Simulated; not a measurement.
# The perfect armchair BP nanoribbon (N = 6, H edges), part 2 of 3

Wanted: the relaxed geometry and the bands of the armchair BP nanoribbon (N = 6, H edges).

DFT PBE, plane waves, PAW; relaxation of a wire's period (the session's first sound run).

So far. Step 2 (Relaxation of atoms and period): The cell's length comes to 5.590 Å with spin left out.

## Step 3: The perfect wire

This step: DFT PBE, plane waves, PAW; bands of a perfect wire.

At the relaxed period the bands are computed along the axis; those that cross an energy going forward count the channels that a perfect wire would open there.

input.yaml reads:

```yaml
crystal:
  lattice:
    - [17.444, 0.0, 0.0]
    - [0.0, 7.0, 0.0]
    - [0.0, 0.0, 5.5899472288]
  atoms:
    - { symbol: B, position: [0.269502243, 0.5, 0.000484115] }
    - { symbol: B, position: [0.453643605, 0.5, 0.002398248] }
    - { symbol: B, position: [0.637597259, 0.5, 0.003203729] }
    - { symbol: P, position: [0.273717457, 0.5, 0.324901483] }
    - { symbol: P, position: [0.454075821, 0.5, 0.335080841] }
    - { symbol: P, position: [0.63845057, 0.5, 0.33702292] }
    - { symbol: H, position: [0.790737743, 0.5, 0.398491393] }
    - { symbol: H, position: [0.203967256, 0.5, 0.452359923] }
    - { symbol: B, position: [0.362418011, 0.5, 0.503203729] }
    - { symbol: B, position: [0.546371665, 0.5, 0.502398248] }
    - { symbol: B, position: [0.730513027, 0.5, 0.500484115] }
    - { symbol: P, position: [0.3615647, 0.5, 0.83702292] }
    - { symbol: P, position: [0.545939449, 0.5, 0.835080841] }
    - { symbol: P, position: [0.726297813, 0.5, 0.824901483] }
    - { symbol: H, position: [0.209277527, 0.5, 0.898491393] }
    - { symbol: H, position: [0.796048014, 0.5, 0.952359923] }
kpoints:
  mp_grid: { grid: [1, 1, 15] }
  band_path: { path: ["Γ", Z], npoints: 90 }
scf:
  occupations: { method: fermi_dirac, width: 0.05 }
hamiltonian:
  xc: pbe
output:
  dos: { e_range: [-5, 4] }
  write_potential: true
  write_density: true
  volumetric_format: npy
```

Started as:

```
> dft run input.yaml --threads 4 --pin off --max-ram 16384MiB --backend cpu --events-out ev --progress --plain --runs-dir out
```

Numbers of over 12 decimals in the logs are rounded to 6 here.

The log of the run:

```text
[...]
Crystal: 16 atoms, lattice volume = 682.577 Å³
Basis set: ecut = 420 eV, 13383 PW (Γ)
Bands: 42, of which v1, the nominal top of the filled ones, is band 26 counted from 1 (25 counted from 0)
Symmetry: 4 space group operations
[...]
k-points: 8 of 15 (time reversal used)
[...]
SCF iter   1: F=—  HF=-5532.711355 eV  |F-HF|=—  |Δ(HF+E_count)|=         —  Δρ=1.60e-3  dr2=4.37e-2  ethr=1.77e-3  ⟨swp⟩=8.4  Hψ=2095  notcnv=0  defer=34
[...]
SCF iter   8: F=-5532.725379 eV  HF=-5532.725378 eV  |F-HF|=5.41e-8  |Δ(HF+E_count)|=   7.84e-7  Δρ=1.82e-6  dr2=2.64e-8  ethr=1.92e-10  ⟨swp⟩=17.4  Hψ=2194  notcnv=0
SCF 1 converged in 8 iterations: F = -5532.725379 eV  dr2 = 2.64e-8
[...]
NSCF: frozen V_eff on 91 k-points
WARN: The output density's exchange-correlation potential varies sharply where the density is thin. Do not read a vacuum level from v_tot or v_xc, or from such a field of the output density. On a cell that repeats whose density bears no net charge and no dipole along the vacuum's axis use v_es (v_loc + v_h of the components); under efield.dipole_correction with no amplitude use v_es + v_field, which holds any externa [...]
SCF converged after 8 iterations
Free energy (F): -5532.725379 eV
[...]
Internal energy: -5532.725377 eV  (E = F + TS)
E sigma→0 (E₀):  -5532.725378 eV
Entropy (-TS):   -0.000002 eV (-0.000 meV/atom)
Fermi energy:    -1.403515 eV
[...]
--- Band table (eV; the first three rows and the last of 8) ---
  k-point 0: bands = [... 22 lower, -3.8175, -2.6445, -2.4760, -1.9863, -0.8212, -0.4357, -0.1754, 1.5003, ... 12 higher]
  k-point 1: bands = [... 22 lower, -3.8044, -2.7416, -2.4898, -2.1045, -0.7001, -0.3166, -0.1793, 1.4997, ... 12 higher]
  k-point 2: bands = [... 22 lower, -3.7655, -2.9877, -2.5269, -2.3702, -0.4260, -0.2127, 0.0172, 1.3700, ... 12 higher]
  k-point 7: bands = [... 22 lower, -4.1370, -3.9042, -3.2072, -3.0656, 0.0586, 0.2232, 1.3098, 1.3411, ... 12 higher]
```

It took 28 s on 4 threads of Intel Xeon Platinum 8488C (Sapphire Rapids), shared host; peak memory 1.9 GiB.

In the SCF lines HF is the Harris–Foulkes energy and dr2 the Hartree energy of the density residual, in eV; the loop may stop once dr2 is under the threshold and the program's other checks hold. Hψ counts applications of the Hamiltonian.

Numbers from this step:

```
band gap : 1.165 eV
```

The electronic bands at the labelled points (eV, zero at the Fermi level):

```csv
point,band 23,band 24,band 25,band 26,band 27,band 28,band 29,band 30
Γ,-2.41,-1.24,-1.07,-0.58,0.58,0.97,1.23,2.90
halfway,-2.24,-2.15,-1.52,-1.25,1.19,1.55,2.21,2.44
Z,-2.62,-2.62,-1.73,-1.73,1.54,1.54,2.72,2.72
```

The gap is 1.17 eV, with spin left out.

The path shows a direct gap of 1.17 eV (valence top at Γ, conduction bottom at Γ).

## Step 4: Strain along the wire, period over the relaxed period 0.96, k-mesh 1×1×12

This step: DFT PBE, plane waves, PAW; relaxation at a fixed period.

The period is set to 0.96 times the relaxed one and the atoms relax within it: strain changes bond lengths and angles, which shifts the bands against each other. Against the first PBE run of this kind, the mesh along the wire has 12 points against 15.

The cell differs from the one that the last finished run ended in (c 5.590 → 5.366 Å).

input.yaml: that of step 3 with these lines changed.

```diff
@@ -4,3 +4,3 @@
     - [0.0, 7.0, 0.0]
-    - [0.0, 0.0, 5.5899472288]
+    - [0.0, 0.0, 5.3663493396]
   atoms:
@@ -23,3 +23,3 @@
 kpoints:
-  mp_grid: { grid: [1, 1, 15] }
+  mp_grid: { grid: [1, 1, 12] }
   band_path: { path: ["Γ", Z], npoints: 90 }
@@ -29,6 +29,6 @@
   xc: pbe
+relax:
+  max_steps: 40
+  f_tol: 0.02
 output:
-  dos: { e_range: [-5, 4] }
-  write_potential: true
-  write_density: true
-  volumetric_format: npy
+  stress: true
```

The log of the run:

```text
Warning: output.stress: scf.convergence.dr2_threshold = 1e-7 eV (the SCF's general default) is looser than the 1.6e-9 eV advised for a printed stress (1e-10 eV for each atom of the cell: 16). What an SCF threshold leaves in a stress goes as its square root, and in the free energy as the threshold itself, and one threshold admits the most on a small cell: [figures from the program's tests cut] Every solve of this run  [...]
[...]
Crystal: 16 atoms, lattice volume = 655.274 Å³
Basis set: ecut = 420 eV, 12817 PW (Γ), exchange–correlation on 240×96×72 points (8 copies of the dense FFT grid, shifted against one another)
Bands: 42, of which v1, the nominal top of the filled ones, is band 26 counted from 1 (25 counted from 0)
Symmetry: 4 space group operations
[...]
k-points: 7 of 12 (time reversal used)
[...]
SCF iter   1: F=—  HF=-5532.241164 eV  |F-HF|=—  |Δ(HF+E_count)|=         —  Δρ=1.68e-3  dr2=4.96e-2  ethr=1.77e-3  ⟨swp⟩=8.9  Hψ=1843  notcnv=0  defer=37
[...]
SCF iter   6: F=-5532.253366 eV  HF=-5532.253362 eV  |F-HF|=3.78e-6  |Δ(HF+E_count)|=   2.66e-5  Δρ=1.55e-5  dr2=2.71e-6  ethr=1.92e-8  ⟨swp⟩=5.1  Hψ=974  notcnv=0
SCF 1 converged in 6 iterations: F = -5532.253366 eV  dr2 = 2.71e-6
[...]
relax step   1: F+E_penalty+E_count = -5532.25336595 eV  Δ(F+E_penalty+E_count) = +0.000e0 eV  max|allowed force component| = 1.084e0 eV/Å  Δτ_max = 0.0000 Å  (6 SCF iters, dr2 threshold 1.00e-5 eV, accepted)
[...]
SCF iter   5: F=-5532.381476 eV  HF=-5532.381489 eV  |F-HF|=1.24e-5  |Δ(HF+E_count)|=   9.13e-5  Δρ=4.87e-5  dr2=2.69e-5  ethr=1.41e-7  ⟨swp⟩=4.0  Hψ=1097  notcnv=0
SCF 2 converged in 5 iterations: F = -5532.381476 eV  dr2 = 2.69e-5
[...]
relax step   2: F+E_penalty+E_count = -5532.38147614 eV  Δ(F+E_penalty+E_count) = -1.281e-1 eV  max|allowed force component| = 5.385e-1 eV/Å  Δτ_max = 0.0580 Å  (5 SCF iters, dr2 threshold 7.34e-5 eV, accepted)
SCF iter   1: F=—  HF=-5532.436043 eV  |F-HF|=—  |Δ(HF+E_count)|=         —  Δρ=3.29e-3  dr2=5.66e-2  ethr=1.18e-3  ⟨swp⟩=5.3  Hψ=819  notcnv=0  defer=52
[...]
SCF iter   5: F=-5532.422708 eV  HF=-5532.422707 eV  |F-HF|=1.36e-6  |Δ(HF+E_count)|=   6.56e-5  Δρ=5.75e-5  dr2=1.65e-5  ethr=3.48e-8  ⟨swp⟩=4.9  Hψ=1244  notcnv=0
SCF 3 converged in 5 iterations: F = -5532.422708 eV  dr2 = 1.65e-5
relax step   3: F+E_penalty+E_count = -5532.42270803 eV  Δ(F+E_penalty+E_count) = -4.123e-2 eV  max|allowed force component| = 5.013e-2 eV/Å  Δτ_max = 0.0537 Å  (5 SCF iters, dr2 threshold 1.81e-5 eV, accepted)
SCF iter   1: F=—  HF=-5532.423005 eV  |F-HF|=—  |Δ(HF+E_count)|=         —  Δρ=1.89e-4  dr2=1.89e-4  ethr=1.71e-6  ⟨swp⟩=2.4  Hψ=660  notcnv=0  defer=52
[...]
SCF iter   5: F=-5532.422965 eV  HF=-5532.422965 eV  |F-HF|=5.63e-10  |Δ(HF+E_count)|=   1.45e-7  Δρ=2.62e-6  dr2=5.07e-8  ethr=1.92e-10  ⟨swp⟩=5.9  Hψ=1048  notcnv=0
SCF 4 converged in 5 iterations: F = -5532.422965 eV  dr2 = 5.07e-8
relax step   4: F+E_penalty+E_count = -5532.42296488 eV  Δ(F+E_penalty+E_count) = -2.569e-4 eV  max|allowed force component| = 1.091e-2 eV/Å  Δτ_max = 0.0021 Å  (5 SCF iters, accepted)
[...]
the band table was solved once a step of the walk had ended and its energy, with any forces and stress, was formed, with the checks that follow a solve (2334 applications of the Hamiltonian). They found nothing against the state; the energy, forces and stress were not computed again (output.eigenvalues in the input reference)
[...]
SCF converged after 5 iterations
Free energy (F): -5532.422965 eV
[...]
Internal energy: -5532.422959 eV  (E = F + TS)
E sigma→0 (E₀):  -5532.422962 eV
Entropy (-TS):   -0.000006 eV (-0.000 meV/atom)
Fermi energy:    -1.194834 eV
[...]
--- Forces (eV/Å), atoms counted from 1 ---
  atom   1  B     -0.01091009     0.00000000    -0.00546866
  atom   2  B     -0.00092844     0.00000000    -0.00159498
  atom   3  B     -0.00197890     0.00000000    -0.00207204
  atom   4  P     -0.00459744     0.00000000     0.00757500
  atom   5  P      0.00041446     0.00000000     0.00171721
  atom   6  P     -0.00206675     0.00000000     0.00063905
  atom   7  H     -0.00893327     0.00000000     0.00256747
  atom   8  H      0.00724644     0.00000000    -0.00337860
  atom   9  B      0.00197890     0.00000000    -0.00207204
  atom  10  B      0.00092844     0.00000000    -0.00159498
  atom  11  B      0.01091009     0.00000000    -0.00546866
  atom  12  P      0.00206675     0.00000000     0.00063905
  atom  13  P     -0.00041446     0.00000000     0.00171721
  atom  14  P      0.00459744     0.00000000     0.00757500
  atom  15  H      0.00893327     0.00000000     0.00256747
  atom  16  H     -0.00724644     0.00000000    -0.00337860
  max |Σ_I F_I| component: 3.11e-5 eV/Å
--- Stress (GPa, compression-positive) ---
       -0.014625       0.000000       0.000000
        0.000000       0.297305       0.000000
        0.000000       0.000000       3.642302
  P = ⅓ Tr σ = 1.3083 GPa (13.083 kbar)
--- Band table (eV; the first three rows and the last of 7) ---
  k-point 0: bands = [... 22 lower, -3.5638, -2.4633, -2.2933, -1.7166, -0.6728, -0.1967, 0.0717, 1.2816, ... 12 higher]
  k-point 1: bands = [... 22 lower, -3.6150, -2.5093, -2.4381, -1.9177, -0.4782, -0.0155, 0.0725, 1.3038, ... 12 higher]
  k-point 2: bands = [... 22 lower, -3.7336, -2.8829, -2.5062, -2.3159, -0.0972, -0.0388, 0.5282, 1.3651, ... 12 higher]
  k-point 6: bands = [... 22 lower, -3.9363, -3.9363, -3.0801, -3.0801, 0.2000, 0.2000, 1.6666, 1.6666, ... 12 higher]
--- Relaxed structure (4 steps of the walk, 4 accepted, 0 SCFs on fresh bases) ---
  F+E_penalty+E_count = -5532.42296488 eV   max|allowed force component| = 1.091e-2 eV/Å
  atoms:
    - { symbol: B, position: [0.265507, 0.5, -0.00496693] }
    - { symbol: B, position: [0.452925, 0.5, -0.000326028] }
    - { symbol: B, position: [0.639194, 0.5, -9.873775968583786e-5] }
    - { symbol: P, position: [0.270058, 0.5, 0.328866] }
    - { symbol: P, position: [0.453675, 0.5, 0.337652] }
    - { symbol: P, position: [0.640326, 0.5, 0.339947] }
    - { symbol: H, position: [0.793209, 0.5, 0.380832] }
    - { symbol: H, position: [0.202386, 0.5, 0.472038] }
    - { symbol: B, position: [0.360821, 0.5, 0.499901] }
    - { symbol: B, position: [0.547091, 0.5, 0.499674] }
    - { symbol: B, position: [0.734509, 0.5, 0.495033] }
    - { symbol: P, position: [0.359689, 0.5, 0.839947] }
    - { symbol: P, position: [0.546341, 0.5, 0.837652] }
    - { symbol: P, position: [0.729957, 0.5, 0.828866] }
    - { symbol: H, position: [0.206806, 0.5, 0.880832] }
    - { symbol: H, position: [0.797629, 0.5, 0.972038] }
```

Elapsed: 32 s, on 4 threads; peak memory 1.9 GiB.

Relaxation path:

```
step  energy less that of the first step (eV)  largest force component (eV/Å)
   1                                   0.0000                          1.0839
   2                                  -0.1281                          0.5385
   3                                  -0.1693                          0.0501
   4                                  -0.1696                          0.0109
```

The run keeps the 4 symmetry operations that it works with, so distortions that break them were not tested.

The atoms that moved most (Å):

```csv
atom,dx,dy,dz,length
H8,-0.028,0.000,0.106,0.109
H16,0.028,0.000,0.106,0.109
H7,0.043,0.000,-0.095,0.104
H15,-0.043,0.000,-0.095,0.104
B11,0.070,0.000,-0.029,0.076
B1,-0.070,0.000,-0.029,0.076
P14,0.064,0.000,0.021,0.067
P4,-0.064,0.000,0.021,0.067
```

The relaxed structure:

```xyz
16
Lattice="17.4440 0.0000 0.0000 0.0000 7.0000 0.0000 0.0000 0.0000 5.3663" Properties=species:S:1:pos:R:3
B     4.6315    3.5000   -0.0267
B     7.9008    3.5000   -0.0017
B    11.1501    3.5000   -0.0005
P     4.7109    3.5000    1.7648
P     7.9139    3.5000    1.8120
P    11.1698    3.5000    1.8243
H    13.8367    3.5000    2.0437
H     3.5304    3.5000    2.5331
B     6.2942    3.5000    2.6826
B     9.5434    3.5000    2.6814
B    12.8128    3.5000    2.6565
P     6.2744    3.5000    4.5074
P     9.5304    3.5000    4.4951
P    12.7334    3.5000    4.4480
H     3.6075    3.5000    4.7269
H    13.9138    3.5000    5.2163
```

Numbers from this step:

```
band gap : 1.044 eV
```

Electronic bands along the path, in eV, zero at the Fermi level:

```csv
point,band 23,band 24,band 25,band 26,band 27,band 28,band 29,band 30
Γ,-2.37,-1.27,-1.10,-0.52,0.52,1.00,1.27,2.48
halfway,-2.43,-2.15,-1.55,-1.40,1.10,1.50,2.34,2.36
Z,-2.74,-2.74,-1.89,-1.89,1.39,1.39,2.86,2.86
```

The gap is 1.04 eV, against 1.17 eV under PBE at the relaxed period.

## Step 5: At a strained period, period over the relaxed period 0.98, k-mesh 1×1×11

The period is set to 0.98 times the relaxed one and the atoms relax within it: strain changes bond lengths and angles, which shifts the bands against each other. Against the first PBE run of this kind, the mesh along the wire has 11 points against 15.

The cell differs from the one that the last finished run ended in (c 5.366 → 5.478 Å).

input.yaml: that of step 4 with these lines changed.

```diff
@@ -4,3 +4,3 @@
     - [0.0, 7.0, 0.0]
-    - [0.0, 0.0, 5.3663493396]
+    - [0.0, 0.0, 5.4781482842]
   atoms:
@@ -23,3 +23,3 @@
 kpoints:
-  mp_grid: { grid: [1, 1, 12] }
+  mp_grid: { grid: [1, 1, 11] }
   band_path: { path: ["Γ", Z], npoints: 90 }
```

The log of the run:

```text
[...]
Crystal: 16 atoms, lattice volume = 668.926 Å³
Basis set: ecut = 420 eV, 13103 PW (Γ), exchange–correlation on 240×96×80 points (8 copies of the dense FFT grid, shifted against one another)
Bands: 42, of which v1, the nominal top of the filled ones, is band 26 counted from 1 (25 counted from 0)
Symmetry: 4 space group operations
[...]
- { symbol: H, position: [0.203255, 0.5, 0.462356] }
    - { symbol: B, position: [0.361677, 0.5, 0.501613] }
    - { symbol: B, position: [0.546736, 0.5, 0.501155] }
    - { symbol: B, position: [0.732496, 0.5, 0.497761] }
    - { symbol: P, position: [0.360653, 0.5, 0.838361] }
    - { symbol: P, position: [0.546114, 0.5, 0.836229] }
    - { symbol: P, position: [0.728087, 0.5, 0.826855] }
    - { symbol: H, position: [0.208062, 0.5, 0.889613] }
    - { symbol: H, position: [0.796760, 0.5, 0.962356] }
[key lines of the parts left out:]
SCF converged after 4 iterations
Free energy (F): -5532.651564 eV
Fermi energy:    -1.301972 eV
P = ⅓ Tr σ = 0.6795 GPa (6.795 kbar)
```

Elapsed: 33 s, on 4 threads; peak memory 1.9 GiB; 2.1 min of CPU time.

Step by step:

```csv
step,energy less that of the first step (eV),largest force component (eV/Å)
1,0.0000,0.4767
2,-0.0299,0.2398
3,-0.0388,0.0206
4,-0.0389,0.0038
```

Forces are held to the 4 operations that the run works with; a distortion that breaks them can't arise in this run.

The atoms that moved most (Å):

| atom | dx | dy | dz | length |
| --- | --- | --- | --- | --- |
| H8 | -0.012 | 0.000 | 0.055 | 0.056 |
| H16 | 0.012 | 0.000 | 0.055 | 0.056 |
| H15 | -0.021 | 0.000 | -0.049 | 0.053 |
| H7 | 0.021 | 0.000 | -0.049 | 0.053 |
| B11 | 0.035 | 0.000 | -0.015 | 0.038 |
| B1 | -0.035 | 0.000 | -0.015 | 0.038 |
| P14 | 0.031 | 0.000 | 0.011 | 0.033 |
| P4 | -0.031 | 0.000 | 0.011 | 0.033 |

Final coordinates:

```xyz
16
Lattice="17.4440 0.0000 0.0000 0.0000 7.0000 0.0000 0.0000 0.0000 5.4781" Properties=species:S:1:pos:R:3
B     4.6666    3.5000   -0.0123
B     7.9070    3.5000    0.0063
B    11.1352    3.5000    0.0088
P     4.7435    3.5000    1.7906
P     7.9179    3.5000    1.8419
P    11.1530    3.5000    1.8536
H    13.8148    3.5000    2.1344
H     3.5456    3.5000    2.5329
B     6.3091    3.5000    2.7479
B     9.5373    3.5000    2.7454
B    12.7777    3.5000    2.7268
P     6.2912    3.5000    4.5927
P     9.5264    3.5000    4.5810
P    12.7007    3.5000    4.5296
H     3.6294    3.5000    4.8734
H    13.8987    3.5000    5.2719
```

The electronic bands at the labelled points (eV, zero at the Fermi level):

```csv
point,band 23,band 24,band 25,band 26,band 27,band 28,band 29,band 30
Γ,-2.45,-1.21,-1.13,-0.55,0.55,0.98,1.25,2.71
halfway,-2.33,-2.15,-1.54,-1.32,1.15,1.53,2.28,2.40
Z,-2.68,-2.68,-1.81,-1.81,1.47,1.47,2.87,2.87
```

The gap is 1.10 eV, against 1.17 eV under PBE at the relaxed period.

## Step 6: Strain along the wire, period over the relaxed period 1.02, k-mesh 1×1×11

The period is set to 1.02 times the relaxed one and the atoms relax within it: strain changes bond lengths and angles, which shifts the bands against each other. Against the first PBE run of this kind, the mesh along the wire has 11 points against 15.

The cell differs from the one that the last finished run ended in (c 5.478 → 5.702 Å).

input.yaml: that of step 5 with these lines changed.

```diff
@@ -4,3 +4,3 @@
     - [0.0, 7.0, 0.0]
-    - [0.0, 0.0, 5.4781482842]
+    - [0.0, 0.0, 5.7017461734]
   atoms:
```

The log of the run:

```text
[...]
Crystal: 16 atoms, lattice volume = 696.229 Å³
Basis set: ecut = 420 eV, 13627 PW (Γ), exchange–correlation on 240×96×80 points (8 copies of the dense FFT grid, shifted against one another)
Bands: 42, of which v1, the nominal top of the filled ones, is band 26 counted from 1 (25 counted from 0)
Symmetry: 4 space group operations
[...]
- { symbol: H, position: [0.204664, 0.5, 0.442821] }
    - { symbol: B, position: [0.363055, 0.5, 0.504268] }
    - { symbol: B, position: [0.546160, 0.5, 0.503187] }
    - { symbol: B, position: [0.728773, 0.5, 0.503097] }
    - { symbol: P, position: [0.362234, 0.5, 0.835756] }
    - { symbol: P, position: [0.545759, 0.5, 0.834083] }
    - { symbol: P, position: [0.724639, 0.5, 0.822916] }
    - { symbol: H, position: [0.210175, 0.5, 0.907816] }
    - { symbol: H, position: [0.795351, 0.5, 0.942821] }
[key lines of the parts left out:]
SCF converged after 2 iterations
Free energy (F): -5532.655476 eV
Fermi energy:    -1.499749 eV
P = ⅓ Tr σ = -0.4505 GPa (-4.505 kbar)
```

The job ended after 33 s (4 threads; peak memory 2 GiB).

Relaxation path:

```csv
step,energy less that of the first step (eV),largest force component (eV/Å)
1,0.0000,0.3499
2,-0.0253,0.1770
3,-0.0317,0.0110
4,-0.0317,0.0111
```

Forces are held to the 4 operations that the run works with; a distortion that breaks them can't arise in this run.

The atoms that moved most (Å):

| atom | dx | dy | dz | length |
| --- | --- | --- | --- | --- |
| H16 | -0.012 | 0.000 | -0.054 | 0.056 |
| H8 | 0.012 | 0.000 | -0.054 | 0.056 |
| H15 | 0.016 | 0.000 | 0.053 | 0.055 |
| H7 | -0.016 | 0.000 | 0.053 | 0.055 |
| B1 | 0.030 | 0.000 | 0.015 | 0.034 |
| B11 | -0.030 | 0.000 | 0.015 | 0.034 |
| P14 | -0.029 | 0.000 | -0.011 | 0.031 |
| P4 | 0.029 | 0.000 | -0.011 | 0.031 |

The relaxed structure:

```xyz
16
Lattice="17.4440 0.0000 0.0000 0.0000 7.0000 0.0000 0.0000 0.0000 5.7017" Properties=species:S:1:pos:R:3
B     4.7316    3.5000    0.0177
B     7.9170    3.5000    0.0182
B    11.1111    3.5000    0.0243
P     4.8037    3.5000    1.8412
P     7.9240    3.5000    1.9049
P    11.1255    3.5000    1.9144
H    13.7780    3.5000    2.3253
H     3.5702    3.5000    2.5249
B     6.3331    3.5000    2.8752
B     9.5272    3.5000    2.8690
B    12.7127    3.5000    2.8685
P     6.3188    3.5000    4.7653
P     9.5202    3.5000    4.7557
P    12.6406    3.5000    4.6921
H     3.6663    3.5000    5.1761
H    13.8741    3.5000    5.3757
```

The gap is 1.23 eV, against 1.17 eV under PBE at the relaxed period.

(Continued in part 3 of 3.)

[Logs are printed without paths, hosts, clocks, repeated set-up lines and the standing remarks that a program may print on its own settings, such as how far it seeks lower states.]

[Hosts, paths, dates, database ids (printed as entryN), source tags and the programs' standing remarks are cut or masked in the printed files.]
